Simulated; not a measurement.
Level of theory: DFT PBE, scalar-relativistic, plane waves, PAW. All cells share a 420 eV cutoff and Γ-centred k meshes spaced at most about 0.3 Å⁻¹ (about 0.25 or finer for metals, 2π included). No spin polarisation.

Each guess is relaxed in cell and atoms at zero pressure, on a coarse mesh first where it starts far from rest and then on a converged one. The steps can't lower the symmetry of the start, but it can rise. Energies are static (0 K, no zero-point motion).

Two unrelaxed guesses for BePtC₃:

Guess 1.

```
CELL_PARAMETERS angstrom
4.02700 0.00000 0.00000
0.00000 4.02700 0.00000
0.00000 0.00000 4.02700
ATOMIC_POSITIONS crystal
Be 0.50000 0.50000 0.50000
Pt 0.00000 0.00000 0.00000
C 0.50000 0.50000 0.00000
C 0.00000 0.50000 0.50000
C 0.50000 0.00000 0.50000
```

Guess 2.

```
CELL_PARAMETERS angstrom
3.97372 0.00000 0.00000
0.00000 3.97372 0.00000
0.00000 0.00000 3.97372
ATOMIC_POSITIONS crystal
Be 0.50000 0.50000 0.50000
Pt 0.00000 0.00000 0.00000
C 0.50000 0.00000 0.00000
C 0.00000 0.50000 0.00000
C 0.00000 0.00000 0.50000
```

**Question.** Do they relax into the same structure? If not, which is lower?

**Answer.** No. Guess 1 ends lower, by 0.37 eV/atom. Guess 1: Pm-3m at 13.1 Å³/atom → Pm-3m (cubic perovskite type) at 9.4 Å³/atom; Guess 2: Pm-3m at 12.5 Å³/atom → Pm-3m (cubic perovskite type) at 12.7 Å³/atom. Counting C atoms around Be and Pt (those within 1.25 times the shortest such distance or 1.15 times the sum of covalent radii; the shortest distance is added where it is long for a bond), the end of guess 1 has Be 6, Pt 12 from 2.6 Å and the end of guess 2 has Be 12 from 2.8 Å, Pt 6. End of guess 1. Conventional cell: a = 3.608 Å. Be has 6 C at 1.80 Å; Pt is surrounded by 12 C at 2.55 Å; C has 2 Be at 1.80 Å, 4 Pt at 2.55 Å and 8 C at 2.55 Å. End of guess 2. Conventional cell: a = 3.993 Å. Be is surrounded by 12 C at 2.82 Å (long contacts); Pt has 6 C at 2.00 Å; around C lie 2 Pt at 2.00 Å, 4 Be at 2.82 Å and 8 C at 2.82 Å.

Ends held by symmetry can be saddle points. Even the lowest of the cells shown lies +2.37 eV/atom against the elements. These runs have no spin–orbit coupling, which can matter for Pt. Some types were kept out of the candidates beforehand, so the set may lack a known form.
